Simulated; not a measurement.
## Notes on RuBr3

```
Br Ru
1.0
     6.49626    0.00000    0.00000
    -3.24813    5.62593    0.00000
     0.00000    0.00000    5.99565
Br Ru
6 2
Direct
  0.31000 0.00000 0.25000
  0.31000 0.31000 0.75000
  0.00000 0.31000 0.25000
  0.69000 0.00000 0.75000
  0.69000 0.69000 0.25000
  0.00000 0.69000 0.75000
  0.00000 0.00000 0.00000
  0.00000 0.00000 0.50000
```

The numbers come from plane-wave PAW DFT: PBE, no spin polarisation, 420 eV, 6×6×6 Γ-centred k points, gaussian occupations (width 0.2204 eV). Nothing was relaxed.

**Question.** Metal or insulator?

**Answer.** It is a metal, with about 6.9 states/eV a cell as the mean within 0.25 eV of the Fermi level, mostly Ru d (63 %) and Br p (36 %).

**Question.** Which element gives electrons and which takes them?

**Answer.** Bader charges in e: Ru +0.77, Br -0.26. In the mean Ru gives up most and Br takes most.

**Question.** Is the cell too large or too small?

**Answer.** The pressure is 0.5 GPa (compression positive), so with the atoms held at these fractions the cell would first expand. The principal stresses -0.4, 1.0, 1.0 GPa differ, so its shape would change too.

**Question.** Which atom feels the largest force, and which way?

**Answer.** The largest is on Br1 (and as large on other atoms): 0.08 eV/Å, components (-0.08, 0.00, 0.00). It makes 37° with the line to a nearest neighbour, Ru7 at 2.51 Å, pointing towards it.

Origin: a known structure type with other elements, at an estimated volume, so it need not be a known compound. Caveats: many states at the Fermi level without spin polarisation, so a magnetic state may lie lower; wide smearing.

The run behind this (8 atoms in its input) needed 1.8 min on one thread (processor not recorded). The program was a development build.
